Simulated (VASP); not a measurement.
Here is a VASP 6.6.1 calculation.

Contents of POSCAR:

```
Rh
1.0
   -1.5144787490      1.5144787490      1.5144787490
    1.5144787490     -1.5144787490      1.5144787490
    1.5144787490      1.5144787490     -1.5144787490
Rh
1
Direct
    0.0000000000      0.0000000000      0.0000000000
```

INCAR.step1

```
SYSTEM = Rh
PREC     = Accurate       ! precision mode
ENCUT    = 520            ! plane-wave cutoff, eV
ISMEAR   = -1             ! smearing method
SIGMA    = 0.05           ! smearing width, eV
LREAL    = .FALSE.        ! projectors in reciprocal space
LASPH    = .TRUE.         ! aspherical terms in the spheres
NELM     = 100            ! most SCF steps
NBANDS   = 14             ! bands
GGA      = PE             ! functional
ALGO     = Normal         ! electronic algorithm
EDIFF    = 1E-4           ! SCF threshold, eV
LWAVE    = .TRUE.         ! write WAVECAR
LCHARG   = .FALSE.        ! write CHGCAR
```

File INCAR.step2:

```
SYSTEM = Rh
PREC     = Accurate       ! precision mode
ENCUT    = 520            ! plane-wave cutoff, eV
EDIFF    = 1E-6           ! SCF threshold, eV
ISMEAR   = -1             ! smearing method
SIGMA    = 0.05           ! smearing width, eV
LREAL    = .FALSE.        ! projectors in reciprocal space
LASPH    = .TRUE.         ! aspherical terms in the spheres
NELM     = 100            ! most SCF steps
ALGO     = Normal         ! electronic algorithm
ISIF     = 2              ! what is computed and relaxed
LWAVE    = .FALSE.        ! write WAVECAR
LCHARG   = .TRUE.         ! write CHGCAR
METAGGA  = R2SCAN         ! meta-GGA
LMIXTAU  = .TRUE.       
LELF     = .TRUE.         ! ELF
LVHAR    = .TRUE.       
NBANDS   = 14             ! bands
ISTART   = 1
```

KPOINTS

```
Automatic mesh
0
G
  16 16 16
  0 0 0
```

Potentials or basis: VASP PAW PBE potentials, release 64 (Rh_pv).

Command:

```sh
$ cat potpaw_PBE.64/Rh_pv/POTCAR > POTCAR
$ cp INCAR.step1 INCAR
$ mpirun -np 1 vasp_std > vasp.out
$ cp INCAR.step2 INCAR
$ mpirun -np 1 vasp_std > vasp.out
```

Question: Estimate the band gap on the k mesh.

Answer: None (metal or under the smearing width).

Question: What does it give for the pressure?

Answer: 5.3 GPa.

Caveat: the PAW data sets were made with another functional, which shifts forces and pressure a little.

Time and hardware: the r2SCAN single point behind this took 34 s (wall time) on one MPI rank of Intel Xeon 6975P-C (Granite Rapids). The host was shared, so the time is rough.
